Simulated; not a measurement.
# A plane-wave run on CdO

input.yaml

```yaml
crystal:
  lattice:
    - [3.462988, 0.0, 0.0]
    - [-1.731494, 2.99904, 0.0]
    - [0.0, 0.0, 5.621901]
  atoms:
    - { symbol: Cd, position: [0.33333, 0.66667, 0.0] }
    - { symbol: Cd, position: [0.66666, 0.33333, 0.5] }
    - { symbol: O, position: [0.33333, 0.66667, 0.378] }
    - { symbol: O, position: [0.66666, 0.33333, 0.878] }
  symmetry: { tolerance: 0.0003 }
kpoints:
  mp_grid: { grid: [11, 11, 6], shift: [0, 0, 0] }
  band_path:
    path:
      - [0.0, 0.0, 0.0]
      - [0.5, 0.0, 0.0]
      - [0.33333333, 0.33333333, 0.0]
      - [0.0, 0.0, 0.0]
      - [0.0, 0.0, 0.5]
      - [0.5, 0.0, 0.5]
      - [0.33333333, 0.33333333, 0.5]
      - [0.0, 0.0, 0.5]
      - [0.5, 0.0, 0.5]
      - [0.5, 0.0, 0.0]
      - [0.33333333, 0.33333333, 0.5]
    npoints: 6
magnetization:
  spin_polarized: false
scf:
  occupations: { method: fermi_dirac }
  lower_state_search: "off"
  max_iter: 200
hamiltonian:
  pseudopotentials: { kind: paw }
  xc: pbe
basis:
  ecutwfc: 420
  fft_grid_basis: typed
output:
  forces: true
  stress: true
  eigenvalues: true
  bader: true
  populations: true
  elf: true
  write_potential: true
  volumetric_format: npy
  dos:
    e_range: [-12, 8]
    de: 0.05
    projected: { site_lists: { Cd: [Cd], O: [O] } }
checkpoint:
  read: saved_state
```

The run starts from an earlier solution of this cell. 

Excerpt of what it printed:

```
Warning: the atoms were moved onto the symmetric positions of the space group found under crystal.symmetry.tolerance 3.0e-4 (fractional; no operation is sought that the atoms, as they stand in a round, miss by more than twice it, and no atom is moved by as much as it), and the run uses the moved positions.
Pseudopotentials: kind: paw
Pseudopotential: Cd, paw, valence charge 20, recommended cutoff 420 eV (normal), Cd.paw
Pseudopotential: O, paw, valence charge 6, recommended cutoff 420 eV (normal), O.paw
Functional definition: PBE
  exchange = pbe_x(kappa = kappa, mu = beta*pi^2/3)
  correlation = pbe_c(beta = beta)
Crystal: 4 atoms, lattice volume = 58.387 Å³
Basis set: ecut = 420 eV, 1105 PW (Γ), exchange–correlation on 48×48×80 points (8 copies of the dense FFT grid, shifted against one another)
Bands: 32, of which v1, the nominal top of the filled ones, is band 26 counted from 1 (25 counted from 0)
Symmetry: 12 space group operations
Space group: P63mc (ITA 186), of the structure as read, at distance tolerance 1.2e-3 Å
k-points: 64 of 726 (time reversal used)
Initial density: read from a saved state, or passed on in memory by an earlier SCF of this step, an earlier step, the calling program or the single point that the run made first
Functional: x = pbe(κ = 0.804, μ = 0.2195), c = pbe(β = 0.0667)
SCF iter   1: F=—  Δρ=7.13e-4  dr2=2.50e-4
SCF iter   2: F=—  Δρ=3.53e-4  dr2=7.10e-5
SCF iter   3: F=—  Δρ=1.25e-4  dr2=9.36e-6
SCF iter   4: F=—  Δρ=6.11e-5  dr2=1.96e-6
SCF iter   5: F=—  Δρ=2.16e-5  dr2=1.97e-7
SCF iter   6: F=-17642.3808 eV  Δρ=4.91e-6  dr2=1.48e-8
Free energy (F): -17642.3808 eV
Harris-Foulkes:  -17642.3808 eV  (|F-HF|=1.64e-8)
Internal energy: -17642.3783 eV  (E = F + TS)
E sigma→0 (E₀):  -17642.3795 eV
Entropy (-TS):   -0.0025 eV (-0.625 meV/atom)
Fermi energy:    11.0981 eV
--- Per-component energies (eV) ---
  E_band       = -802.0868
  E_kinetic    = 1365.5525
  E_local      = -6929.3710  (includes V_loc(G=0)·N_el)
  E_nonlocal   = 167.6532
  E_hartree    = 3191.4713
  E_xc         = -501.9468
  E_vxc        = -632.9217  (∫ρ·V_xc dr)
  E_paw        = -8485.7310  (= ΣΔE_a)
  E_vpaw       = -1155.9476  (= ΣTr[D̂ρ^β])
  E_aug_tail   = 0.0049  (compensation charges beyond the density's cutoff)
  E_ewald      = -6450.0114
  E_smearing   = -0.0025  (= −TS)
--- Forces (eV/Å), atoms counted from 1 ---
  atom   1  Cd     0.0000     0.0000     0.0201
  atom   2  Cd     0.0000     0.0000     0.0201
  atom   3  O      0.0000     0.0000    -0.0201
  atom   4  O      0.0000     0.0000    -0.0201
--- Stress (GPa, compression-positive) ---
       19.8929       0.0000       0.0000
        0.0000      19.8929       0.0000
        0.0000       0.0000      18.0559
  P = ⅓ Tr σ = 19.2805 GPa (192.805 kbar)
--- Bader charges: 4 sites ---
  site symbol  charge [e]  shift [e]
     0     Cd      1.1439     0.0001
     1     Cd      1.1439     0.0001
     2      O     -1.1440     0.0001
     3      O     -1.1439     0.0001
```

Origin: a known structure type with other elements, at an estimated volume, so it need not be a known compound. Caveats: atoms or cell far from equilibrium.

The run behind this (4 atoms in its input) took 43 s (wall time) on one thread (processor not recorded). The program was a development build.
